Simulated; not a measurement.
## VO₂: reading a single point

```yaml
crystal:
  lattice:
    - [4.53687, 0.00000, 0.00000]
    - [0.00000, 4.53687, 0.00000]
    - [0.00000, 0.00000, 3.13770]
  atoms:
    - { symbol: V, position: [0.00000, 0.00000, 0.00000] }
    - { symbol: V, position: [0.50000, 0.50000, 0.50000] }
    - { symbol: O, position: [0.30580, 0.30580, 0.00000] }
    - { symbol: O, position: [0.19420, 0.80580, 0.50000] }
    - { symbol: O, position: [0.69420, 0.69420, 0.00000] }
    - { symbol: O, position: [0.80580, 0.19420, 0.50000] }
```

Single point with r2SCAN, spin-orbit coupling. Cutoff 500 eV, PAW datasets, 4×4×6 Γ-centred k mesh, fermi-dirac filling (width 0.1 eV).

Magnetic state (reached from a saved solution, and it need not be the lowest): V1 along (0.00, 0.00, 1.00), V2 along (0.00, 0.00, 1.00).

(1) Which atom feels the largest force, and which way?

(2) Is the cell too large or too small?

(3) How large are the moments?

(4) Which element gives electrons and which takes them?

(5) Metal or insulator?

Origin: a known structure type with other elements, at an estimated volume, so it need not be a known compound. Caveats: semilocal functionals often miss the gap of such magnets; the k mesh is coarse if the cell is a metal; atoms or cell far from equilibrium.

Results:

(1) The largest is on O5 (and as large on other atoms): 0.47 eV/Å, components (0.34, 0.34, 0.00). It makes 0° with the line to a nearest neighbour, V1 at 1.96 Å, pointing towards it.

(2) The pressure is -20.6 GPa (compression positive), so with the atoms held at these fractions the cell would first shrink. The principal stresses -27.9, -16.9, -16.9 GPa differ, so its shape would change too.

(3) V1 1.11, V2 1.11 μB of spin moment in Bader basins; net size 2.00 μB a cell.

(4) Bader charges in e: V +2.22, O -1.11. In the mean V gives up most and O takes most.

(5) It is a metal, with about 2.6 states/eV a cell as the mean within 0.25 eV of the Fermi level, mostly V d (83 %) and O p (15 %).

The run behind this (6 atoms in its input) took 61 s (wall time) on 2 threads (processor not recorded). The program was a development build.
